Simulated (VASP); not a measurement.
Here is a VASP 6.6.1 calculation.

The input INCAR:

```
SYSTEM = PtS2
PREC = Accurate
ENCUT = 520
EDIFF = 1E-6
ISMEAR = 0
SIGMA = 0.1
LREAL = .False.
LASPH = .True.
NELM = 100
ALGO = Fast
ISIF = 2
LWAVE = .False.
LCHARG = .False.
LDIPOL = .True.
IDIPOL = 3
DIPOL = 0.5 0.5 0.380
GGA = PE
IVDW = 12
NBANDS = 31
```

Contents of KPOINTS:

```
Automatic mesh
0
Gamma
  12 12 1
  0 0 0
```

File POSCAR:

```
PtS2
1.0
    3.4282869062      0.0000000000      0.0000000000
   -1.7141434531      2.9689835522      0.0000000000
    0.0000000000      0.0000000000     23.1700237591
Pt S
2 4
Direct
    0.0000000000      0.0000000000      0.2579861615
    0.6666666667      1.3333333333      0.5026029470
    0.3333333333      0.6666666667      0.3165328843
    0.3333333333      0.6666666667      0.1942164603
    0.3333333333      0.6666666667      0.5663650133
    0.3333333333      0.6666666667      0.4440506213
```

Potentials or basis: VASP PAW PBE potentials, release 64 (Pt, S).

Launch:

```bash
$ cat potpaw_PBE.64/Pt/POTCAR potpaw_PBE.64/S/POTCAR > POTCAR
$ mpirun -np 1 vasp_std > vasp.out
```

(1) Predict the largest force.

(2) What does it give for the dispersion energy per atom?

(3) Predict the band gap on the k mesh.

Results:

(1) 0.047 eV/Å.

(2) -0.337 eV.

(3) none (metal or under the smearing width).

Timing: the PBE+D3(BJ) single point behind this (6 atoms in its input) took 3.8 min of wall time on one MPI rank of Intel Xeon Platinum 8375C (Ice Lake). The host was shared, so the time is rough.
